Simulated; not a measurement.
Single points with PBEsol, PAW, spin-restricted, at the geometries given.

Question: Which of them gave these results: no gap, pressure 1.4 GPa, largest force 1.13 eV/Å, largest positive Bader charge +0.82 e?
A.
CaH6 (420 eV, 8×8×8 mesh on the cell that ran, as a rule the primitive one, fermi-dirac 0.1 eV)
```cif
data_structure
_symmetry_space_group_name_H-M 'Pm-3m'
_symmetry_Int_Tables_number 221
_cell_length_a 4.0794
_cell_length_b 4.0794
_cell_length_c 4.0794
_cell_angle_alpha 90.000
_cell_angle_beta 90.000
_cell_angle_gamma 90.000
_cell_volume 67.89
loop_
_atom_site_label
_atom_site_type_symbol
_atom_site_symmetry_multiplicity
_atom_site_Wyckoff_symbol
_atom_site_fract_x
_atom_site_fract_y
_atom_site_fract_z
_atom_site_occupancy
Ca1 Ca 1 a 0.00000 0.00000 0.00000 1
H1 H 6 f 0.50000 0.50000 0.20700 1
```
B.
Cs2GeAs2 (420 eV, 4×3×3 mesh on the cell that ran, as a rule the primitive one, fermi-dirac 0.1 eV)
```
Cs Ge As
1.0
    -0.03985    0.00871    6.87085
     7.17685   -3.82899    3.38858
     7.19483    3.78753   -3.47259
Cs Ge As
4 2 4
Direct
  0.34631 0.01074 0.69873
  0.66133 0.99757 0.31347
  0.15543 0.70260 0.01868
  0.83463 0.31223 0.98208
  0.25233 0.51457 0.49029
  0.75814 0.50411 0.49798
  0.33647 0.77375 0.42783
  0.67148 0.23626 0.56692
  0.15437 0.43191 0.77991
  0.83182 0.57204 0.23354
```
C.
Ca2F (420 eV, 11×11×11 mesh on the cell that ran, as a rule the primitive one, cold 0.2879 eV)
```
Ca F
1.0
     1.86223   -3.22547    0.00000
    -1.86223    1.07516    6.49374
    -1.86223   -3.22547    0.00000
Ca F
2 1
Direct
  0.53262 0.79893 0.73369
  0.46738 0.20107 0.26631
  0.00000 0.99990 0.00000
```

Answer: C. The others gave CaH6: no gap, -14.4 GPa; Cs2GeAs2: gap 0.50 eV, -2.2 GPa.

Origins: CaH6, a known structure type with other elements, at an estimated volume; Ca2F, a known structure type with other elements, at an estimated volume; Cs2GeAs2, a known structure type with other elements, at an estimated volume. Caveats for one or more cells: many states at the Fermi level without spin polarisation, so a magnetic state may lie lower; wide smearing; an odd or shifted mesh can miss the band edges, so this level's true gap may be smaller.

Time and hardware: 3 timed runs behind this (inputs of 3 to 10 atoms) took 9.1 to 42 s of wall time each, on one thread (processor not recorded). The program was a development build.
